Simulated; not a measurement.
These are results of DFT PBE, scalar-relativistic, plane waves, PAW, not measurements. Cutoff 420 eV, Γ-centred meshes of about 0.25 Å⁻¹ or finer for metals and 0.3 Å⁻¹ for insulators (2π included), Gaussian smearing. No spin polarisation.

Temperature and zero-point effects are left out.

Two relaxed structures of La2N3O:

A.

Space group I-4m2 (No. 119). a = 4.107 Å, b = 4.107 Å, c = 14.911 Å, α = 90.00°, β = 90.00°, γ = 90.00°
```csv
atom,site,symmetry,x,y,z
La,4e,2mm.,0.0000,0.0000,0.3265
N,4e,2mm.,0.0000,0.0000,0.0393
N,2c,-4m2,0.0000,0.5000,0.2500
O,2d,-4m2,0.5000,0.0000,0.2500
```

B.

Space group P3m1 (No. 156). a = 4.046 Å, b = 4.046 Å, c = 8.014 Å, α = 90.00°, β = 90.00°, γ = 120.00°
```json
{"atom": "La", "site": "1b", "symmetry": "3m.", "x": "0.3333", "y": "0.6667", "z": "0.3176"}
{"atom": "La", "site": "1c", "symmetry": "3m.", "x": "0.6667", "y": "0.3333", "z": "0.6788"}
{"atom": "N", "site": "1a", "symmetry": "3m.", "x": "0.0000", "y": "0.0000", "z": "0.0657"}
{"atom": "N", "site": "1a", "symmetry": "3m.", "x": "0.0000", "y": "0.0000", "z": "0.9187"}
{"atom": "N", "site": "1c", "symmetry": "3m.", "x": "0.6667", "y": "0.3333", "z": "0.3904"}
{"atom": "O", "site": "1b", "symmetry": "3m.", "x": "0.3333", "y": "0.6667", "z": "0.6288"}
```

Question: Which would you expect to be lower, and how large is the difference?

Answer: B is lower, by 95 meV/atom. A has space group I-4m2 (No. 119), 21.0 Å³/atom and no gap on its mesh; B has space group P3m1 (No. 156), 18.9 Å³/atom and no gap. Counting N or O atoms around La (for each partner element, those within 1.25 times its shortest distance or 1.15 times the sum of covalent radii, where it is the nearest in units of that sum or under 1.3; a plus sign parts groups by distance over the sum of covalent radii), A has La 4 and B has La 4+3. A and B both hold N–N pairs. The denser one is the lower, and pressure would at first widen the difference. Both come from trial cells of a structure search, whose lowest cell (P1, 20.9 Å³/atom) lies 25 meV/atom below the lower of the two.

In I-4m2, P3m1 an odd number of electrons in the primitive cell allows no gap without spin; a larger cell or a magnetic state could open one. A magnetic state wasn't ruled out in cells without spin, among them I-4m2, P3m1. Cells relaxed within their symmetry can be saddle points. Some candidate types were left out of the draw beforehand, so a known form may be missing.

Run times: 3 of the runs behind this (PBE cell relaxation; inputs of 6 atoms) took 6.3 to 16 min of wall time each, on one thread of Arm Neoverse V1. Launch command: `dft run input.yaml --threads 1 --pin off --max-ram 2560MiB --backend cpu --events-out ev --progress --plain --runs-dir out`. The hosts were shared, and the program was a development build.
